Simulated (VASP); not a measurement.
# Ag (an interface model) in VASP: further runs

One crystal, Ag (an interface model), is run at these levels: LDA; tasks: relaxation of cell and atoms, single point.

Program: VASP 6.6.1. These are calculated values, not measurements. Logs are shortened: lines on timing, memory, paths and dates and some standing lists are left out, and cuts for length are marked.

**1. Starting point**

The cell holds a interface, 12 atoms: a = 2.831 Å, b = 2.831 Å, c = 27.738 Å, α = 90.00°, β = 90.00°, γ = 120.00°.

The cell was built by a generator and needn't be a form met in nature.

**2. Relaxation of cell and atoms, LDA**

INCAR

```
SYSTEM = Ag
  PREC = Accurate
  ENCUT = 520
  EDIFF = 1E-6
  ISMEAR = 1
  SIGMA = 0.1
  LREAL = .FALSE.
  LASPH = .TRUE.
  NELM = 120
  ALGO = Normal
  ISIF = 3
  LWAVE = .FALSE.
  LCHARG = .FALSE.
  IBRION = 2
  NSW = 90
  EDIFFG = -0.01
  LATTICE_CONSTRAINTS = .FALSE. .FALSE. .TRUE.
  KPAR = 4
```

KPOINTS

```
regular mesh
0
G
  19 19 3
  0 0 0
```

POSCAR

```
Ag
1.0
    2.8309868200      0.0000000000      0.0000000000
   -1.4154934600      2.4517065400      0.0000000000
    0.0000000000      0.0000000000     27.7378909300
Ag
12
Direct
    0.0000000000      0.0000000000      0.0000000000
    0.3333330000      0.6666670000      0.0833333400
    0.6666670000      0.3333330000      0.1666666700
    0.0000000000      0.0000000000      0.2500000100
    0.3333330000      0.6666670000      0.3333333500
    0.6666670000      0.3333330000      0.4166666800
    0.0000000000      0.0000000000      0.5000000500
    0.6666670000      0.3333330000      0.5833333900
    0.3333330000      0.6666670000      0.6666667300
    0.0000000000      0.0000000000      0.7500000600
    0.6666670000      0.3333330000      0.8333334000
    0.3333330000      0.6666670000      0.9166667300
```

Potentials or basis: VASP PAW LDA potentials, release 64 (Ag).

The run is started by

```
$ cat potpaw_LDA.64/Ag/POTCAR > POTCAR
$ mpirun -np 4 vasp_std > vasp.out
```

OUTCAR:

```text
SYSTEM = Ag
   PREC = Accurate
   ENCUT = 520
   EDIFF = 1E-6
   ISMEAR = 1
   LREAL = .FALSE.
   LASPH = .TRUE.
   NELM = 120
   ISIF = 3
   IBRION = 2
   NSW = 90
   EDIFFG = -0.01

 ion  position               nearest neighbor table
   1  0.000  0.000  0.000-  12 2.83  12 2.83  12 2.83   2 2.83   2 2.83   2 2.83
   2  0.333  0.667  0.083-   3 2.83   3 2.83   1 2.83   1 2.83   1 2.83   3 2.83
   3  0.667  0.333  0.167-   2 2.83   2 2.83   4 2.83   4 2.83   4 2.83   2 2.83
   4  0.000  0.000  0.250-   5 2.83   3 2.83   5 2.83   3 2.83   5 2.83   3 2.83
   5  0.333  0.667  0.333-   6 2.83   6 2.83   4 2.83   4 2.83   4 2.83   6 2.83
   6  0.667  0.333  0.417-   5 2.83   5 2.83   7 2.83   7 2.83   7 2.83   5 2.83
   7  0.000  0.000  0.500-   8 2.83   6 2.83   8 2.83   8 2.83   6 2.83   6 2.83
   8  0.667  0.333  0.583-   9 2.83   7 2.83   9 2.83   7 2.83   7 2.83   9 2.83
   9  0.333  0.667  0.667-  10 2.83   8 2.83   8 2.83  10 2.83  10 2.83   8 2.83
  10  0.000  0.000  0.750-   9 2.83  11 2.83   9 2.83   9 2.83  11 2.83  11 2.83
  11  0.667  0.333  0.833-  12 2.83  12 2.83  10 2.83  10 2.83  10 2.83  12 2.83
  12  0.333  0.667  0.917-   1 2.83  11 2.83  11 2.83   1 2.83   1 2.83  11 2.83

  LATTYP: Found a hexagonal cell.
 ALAT       =     2.8309868200
 C/A-ratio  =     9.7979583423

  Lattice vectors:

 A1 = (   2.8309868200,   0.0000000000,   0.0000000000)
 A2 = (  -1.4154934600,   2.4517065400,   0.0000000000)
 A3 = (   0.0000000000,   0.0000000000,  27.7378909300)

Analysis of symmetry for initial positions (statically):
=====================================================================
 Subroutine PRICEL returns:
 Original cell was already a primitive cell.

 Routine SETGRP: Setting up the symmetry group for a
 hexagonal supercell.

 Subroutine GETGRP returns: Found 24 space group operations
 (whereof 12 operations were pure point group operations)
 out of a pool of 24 trial point group operations.

The static configuration has the point symmetry D_3h.
 The point group associated with its full space group is D_6h.

Analysis of symmetry for dynamics (positions and initial velocities):
=====================================================================
 Subroutine PRICEL returns:
 Original cell was already a primitive cell.

 Routine SETGRP: Setting up the symmetry group for a
 hexagonal supercell.

 Subroutine GETGRP returns: Found 24 space group operations
 (whereof 12 operations were pure point group operations)
 out of a pool of 24 trial point group operations.

The dynamic configuration has the point symmetry D_3h.
 The point group associated with its full space group is D_6h.

 Subroutine INISYM returns: Found 24 space group operations
 (whereof 12 operations are pure point group operations),
 and found     1 'primitive' translations

----------------------------------------------------------------------------------------

                                     Primitive cell

  volume of cell :     192.5217

  direct lattice vectors                    reciprocal lattice vectors
     2.830986820  0.000000000  0.000000000     0.353233718  0.203939586  0.000000000
    -1.415493460  2.451706540  0.000000000     0.000000000  0.407879158  0.000000000
     0.000000000  0.000000000 27.737890930     0.000000000  0.000000000  0.036051768

  length of vectors
     2.830986820  2.830986876 27.737890930     0.407879166  0.407879158  0.036051768

  position of ions in fractional coordinates (direct lattice)
     0.000000000  0.000000000  0.000000000
     0.333333000  0.666667000  0.083333340
     0.666667000  0.333333000  0.166666670
     0.000000000  0.000000000  0.250000010
     0.333333000  0.666667000  0.333333350
     0.666667000  0.333333000  0.416666680
     0.000000000  0.000000000  0.500000050
     0.666667000  0.333333000  0.583333390
     0.333333000  0.666667000  0.666666730
     0.000000000  0.000000000  0.750000060
     0.666667000  0.333333000  0.833333400
     0.333333000  0.666667000  0.916666730

  ion indices of the primitive-cell ions
   primitive index   ion index
                 1           1
                 2           2
                 3           3
                 4           4
                 5           5
                 6           6
                 7           7
                 8           8
                 9           9
                10          10
                11          11
                12          12

----------------------------------------------------------------------------------------

 KPOINTS: regular mesh

Automatic generation of k-mesh.
 Grid dimensions read from file:
 generate k-points for:   19   19    3

 Generating k-lattice:

  Cartesian coordinates                     Fractional coordinates (reciprocal lattice)
     0.018591248  0.010733662  0.000000000     0.052631579  0.000000000  0.000000000
     0.000000000  0.021467324  0.000000000     0.000000000  0.052631579  0.000000000
     0.000000000  0.000000000  0.012017256     0.000000000  0.000000000  0.333333333

  Length of vectors
     0.021467325  0.021467324  0.012017256

  Shift w.r.t. Gamma in fractional coordinates (k-lattice)
     0.000000000  0.000000000  0.000000000

 Subroutine IBZKPT returns following result:
 ===========================================

 Found     80 irreducible k-points:

 Following reciprocal coordinates:
            Coordinates               Weight
  0.000000  0.000000  0.000000      1.000000
  0.052632  0.000000  0.000000      6.000000
  0.105263  0.000000  0.000000      6.000000
  0.157895  0.000000  0.000000      6.000000
  0.210526 -0.000000  0.000000      6.000000
  0.263158  0.000000  0.000000      6.000000
[... 16 lines left out ...]
  0.263158  0.105263  0.000000     12.000000
  0.315789  0.105263  0.000000     12.000000
 [... further k-points ...]
   k-points           NKPTS =     80   k-points in BZ     NKDIM =     80   number of bands    NBANDS=     79
   number of dos      NEDOS =    301   number of ions     NIONS =     12
   total plane-waves  NPLWV = 120960
   dimension x,y,z NGX =    24 NGY =   24 NGZ =  210
   dimension x,y,z NGXF=    48 NGYF=   48 NGZF=  420
   ions per type =              12
   NGX,Y,Z   is equivalent  to a cutoff of  14.09, 14.09, 12.59 a.u.
   NGXF,Y,Z  is equivalent  to a cutoff of  28.19, 28.19, 25.17 a.u.
 SYSTEM =  Ag
   PREC   = accura    normal or accurate (medium, high low for compatibility)
   ISTART =      0    job   : 0-new  1-cont  2-samecut
   ICHARG =      2    charge: 1-file 2-atom 10-const
   ISPIN  =      1    spin polarized calculation?
   LNONCOLLINEAR =      F non collinear calculations
   LSORBIT =      F    spin-orbit coupling
   LASPH  =      T    aspherical Exc in radial PAW
   ENCUT  =  520.0 eV  38.22 Ry    6.18 a.u.   5.26  5.26 51.57*2*pi/ulx,y,z
   NELM   =    120;   NELMIN=  2; NELMDL= -5     # of ELM steps
   EDIFF  = 0.1E-05   stopping-criterion for ELM
   LREAL  =      F    real-space projection
   EDIFFG = -.1E-01   stopping-criterion for IOM
   NSW    =     90    number of steps for IOM
   IBRION =      2    ionic relax: 0-MD 1-quasi-New 2-CG
   NFREE  =      1    steps in history (QN), initial steepest desc. (CG)
   ISIF   =      3    stress and relaxation
   ISYM   =      2    0-nonsym 1-usesym 2-fastsym
   POTIM  = 0.5000    time-step for ionic-motion
   TEBEG  =    0.0;   TEEND  =   0.0 temperature during run
   PSTRESS=    0.0 pullay stress
   NELECT =     132.0000    total number of electrons
   NUPDOWN=      -1.0000    fix difference up-down
   EMIN   =  10.00;   EMAX   =-10.00  energy-range for DOS
   EFERMI =   0.00;   METHOD = LEGACY
   ISMEAR =     1;   SIGMA  =   0.10  broadening in eV -4-tet -1-fermi 0-gaus
   EFERMI_NEDOS =   21; number of points for ismear=-14 and -15
   IALGO  =     38    algorithm
   IMIX   =      4    mixing-type and parameters
     AMIX     =   0.40;   BMIX     =  1.00
     AMIX_MAG =   1.60;   BMIX_MAG =  1.00
  volume/ion in A,a.u.               =      16.04       108.27
  Fermi-wavevector in a.u.,A,eV,Ry     =   1.443576  2.727962 28.353326  2.083911
  Thomas-Fermi vector in A             =   2.561968
   LORBIT       =      0    0 simple, 1 ext, 2 COOP (PROOUT), +10 PAW based schemes
   GGA     = CA    functional components
   LHFCALC =     F    Hartree Fock is set to
   AEXX    =    0.0000 exact exchange contribution
   IVDW    =     0    specifies the selected vdW correction
   LEPSILON=     F    determine dielectric tensor
   LRPA    =     F    only Hartree local field effects (RPA)
 conjugate gradient relaxation of ions
 non-spin polarized calculation
 Methfessel and Paxton  Order N= 1 SIGMA  =   0.10
  energy-cutoff  :      520.00
  volume of cell :      192.52
 maximum number of plane-waves:      5222
 NGX is ok and might be reduce to    24
   NGX = 11   NGY = 11   NGZ =103

--------------------------------------- Ionic step        1  -------------------------------------------

 number of electron     131.9999999 magnetization

 Free energy of the ion-electron system (eV)
  ---------------------------------------------------
  ext. energy  EPLUGINS =         0.00000000
  ---------------------------------------------------
  free energy    TOTEN  =       -45.35550413 eV

  energy without entropy =      -45.35153869  energy(sigma->0) =      -45.35418232

------------------------ aborting loop because EDIFF is reached ----------------------------------------

  FORCE on cell =-STRESS in cart. coord.  units (eV):
  Direction    XX          YY          ZZ          XY          YZ          ZX
  --------------------------------------------------------------------------------------
  -------------------------------------------------------------------------------------
  Total       -0.4461764     -0.4461764      0.2966471      0.0000000      0.0000000      0.0000000
  in kB       -3.7131065     -3.7131067      2.4687148      0.0000001      0.0000000      0.0000000
  external PRESSURE =      -1.6524995 kB  Pullay stress =       0.0000000 kB
[... 123 lines left out ...]
  energy  without entropy=      -45.3520637442  energy(sigma->0) =      -45.35451774

--------------------------------------- Ionic step        4  -------------------------------------------

 number of electron     131.9999995 magnetization

 Free energy of the ion-electron system (eV)
  ---------------------------------------------------
  ext. energy  EPLUGINS =         0.00000000
  ---------------------------------------------------
  free energy    TOTEN  =       -45.35577533 eV

  energy without entropy =      -45.35207721  energy(sigma->0) =      -45.35454262

 E-fermi :   9.0840     XC(G=0): -12.9386

 val. band max:        9.0820532401   @ k =   0.3684   0.1579   0.0000
 cond. band min:       9.0870281668   @ k =   0.3158   0.1579   0.3333
 fundamental gap:      0.0049749267
 Fermi energy:         9.0839553033

 k-point     1 :       0.0000    0.0000    0.0000
  band No.  band energies     occupation
      1       0.7374      2.00000
      2       0.9603      2.00000
      3       0.9660      2.00000
      4       1.5684      2.00000
      5       1.5743      2.00000
      6       2.1992      2.00000
[... 1933 lines left out ...]
     77      15.7828      0.00000
     78      15.9416      0.00000

 [... further k-points ...]

 [bands above 78 left out]

------------------------ aborting loop because EDIFF is reached ----------------------------------------

  FORCE on cell =-STRESS in cart. coord.  units (eV):
  Direction    XX          YY          ZZ          XY          YZ          ZX
  --------------------------------------------------------------------------------------
  -------------------------------------------------------------------------------------
  Total       -0.5822038     -0.5822038     -0.0031923      0.0000000     -0.0000000      0.0000000
  in kB       -4.8396995     -4.8396996     -0.0265371      0.0000001     -0.0000000      0.0000000
  external PRESSURE =      -3.2353120 kB  Pullay stress =       0.0000000 kB
[... 27 lines left out ...]
  FREE ENERGIE OF THE ION-ELECTRON SYSTEM (eV)
  ---------------------------------------------------
  free  energy   TOTEN  =       -45.3557753263 eV

  energy  without entropy=      -45.3520772090  energy(sigma->0) =      -45.35454262

 reached required accuracy - stopping structural energy minimisation
```

It took 5.2 min on 4 MPI ranks of Intel Xeon 6975P-C (Granite Rapids), shared host; peak memory 0.82 GiB.

What came out:

| Property | Result |
| --- | --- |
| Free energy | -45.3558 eV |
| Relaxed volume | 16.06 Å³/atom |
| Relaxed cell | a = 2.831 Å, b = 2.831 Å, c = 27.769 Å, α = 90.00°, β = 90.00°, γ = 120.00° |
| Space group after relaxing (to 0.05 Å) | P6_3/mmc (No. 194) |
| Energy gained by relaxing | 0.0 meV/atom |
| Ionic steps | 4 |
| Pressure after relaxing | -0.3 GPa |
| Largest force after relaxing | 0.008 eV/Å |
| Band gap on the k mesh | none (metal or under the smearing width) |

Forces on the atoms (eV/Å):
```
Ag   0.000  0.000  0.000
Ag   0.000  0.000  0.008
Ag   0.000  0.000  0.004
Ag   0.000  0.000  0.000
Ag   0.000  0.000 -0.004
Ag   0.000  0.000 -0.008
Ag   0.000  0.000  0.000
Ag   0.000  0.000  0.008
Ag   0.000  0.000  0.004
Ag   0.000  0.000  0.000
Ag   0.000  0.000 -0.004
Ag   0.000  0.000 -0.008
```

The path:
| step | energy change (eV) | largest force (eV/Å) | pressure (GPa) | volume (Å³) |
| --- | --- | --- | --- | --- |
| 1 | 0.0000 | 0.0209 | -0.17 | 192.52 |
| 2 | -0.0002 | 0.0132 | -0.35 | 192.75 |
| 3 | -0.0002 | 0.0131 | -0.33 | 192.75 |
| 4 | -0.0003 | 0.0082 | -0.32 | 192.74 |

Final structure:
```yaml
crystal:
  lattice:
    - [2.83099, 0.00000, 0.00000]
    - [-1.41549, 2.45171, 0.00000]
    - [0.00000, 0.00000, 27.76904]
  atoms:
    - { symbol: Ag, position: [0.00000, 0.00000, 0.00000] }
    - { symbol: Ag, position: [0.33333, 0.66667, 0.08339] }
    - { symbol: Ag, position: [0.66667, 0.33333, 0.16667] }
    - { symbol: Ag, position: [0.00000, 0.00000, 0.25000] }
    - { symbol: Ag, position: [0.33333, 0.66667, 0.33333] }
    - { symbol: Ag, position: [0.66667, 0.33333, 0.41661] }
    - { symbol: Ag, position: [0.00000, 0.00000, 0.50000] }
    - { symbol: Ag, position: [0.66667, 0.33333, 0.58339] }
    - { symbol: Ag, position: [0.33333, 0.66667, 0.66667] }
    - { symbol: Ag, position: [0.00000, 0.00000, 0.75000] }
    - { symbol: Ag, position: [0.66667, 0.33333, 0.83333] }
    - { symbol: Ag, position: [0.33333, 0.66667, 0.91661] }
```

Levels at points of the mesh, in eV from the Fermi level:
```csv
k point,band 63,band 64,band 65,band 66,band 67,band 68,band 69,band 70,band 71,band 72
"(0.00, 0.00, 0.00)",-3.37,-3.16,-3.16,-3.11,-3.11,-3.03,-3.03,-1.84,-1.84,-0.68
```

[end of part 1 of 2]
